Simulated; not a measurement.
LuN built on the rocksalt prototype, relaxed with r2SCAN. The symmetry is Fm-3m (No. 225, cubic); a = 4.738 Å in the conventional setting, 13.29 Å³ an atom. Lu is surrounded by 6 N at 2.37 Å; N is surrounded by 6 Lu at 2.37 Å.

The axes x, y and z are those of this cell:
```xyz
2
Lattice="0.0000 2.3689 2.3689 2.3689 0.0000 2.3689 2.3689 2.3689 0.0000" Properties=species:S:1:pos:R:3 pbc="T T T"
Lu    0.0000    0.0000    0.0000
N     2.3689    2.3689    2.3689
```

Unstrained: HSE06 gives an indirect gap of 0.847 eV, from Γ to X; the least direct gap is 1.582 eV at X. Meshes: HSE06 6×6×6. Strains are changes of length per length. After each strain the atoms were relaxed again with r2SCAN within the symmetry that the strain leaves, so tilts or polar shifts that break it weren't tested; points keep the names that they have in the unstrained zone. (Simulation; spin polarisation is off.)

Task: Apply epitaxial +0.88 % in the xy plane, free normal strain -0.38 %. How far does the gap move, against the unstrained cell?

Result: HSE06: the gap goes from 0.847 to 0.836 eV (-0.011 eV); with HSE06 the top three valence levels at Γ, degenerate before, become 1+2 from the top over 45 meV.

The runs are scalar-relativistic, without spin-orbit coupling.

The meshes of the hybrids are coarse, so their gaps aren't converged to the digits shown.

The splittings at Γ are without spin-orbit coupling, which regroups them where it is of like size or larger.

Time and hardware: of two timed runs behind this (HSE06 single point; inputs of 2 atoms), the shorter needed 3.1 min of wall time and the longer 3.3 min, on 2 to 4 threads (processor not recorded). Launch command of the longer: `dft run input.yaml --threads 4 --pin off --max-ram 3686MiB --backend cpu --events-out ev --progress --plain --runs-dir out`. The program was a development build.
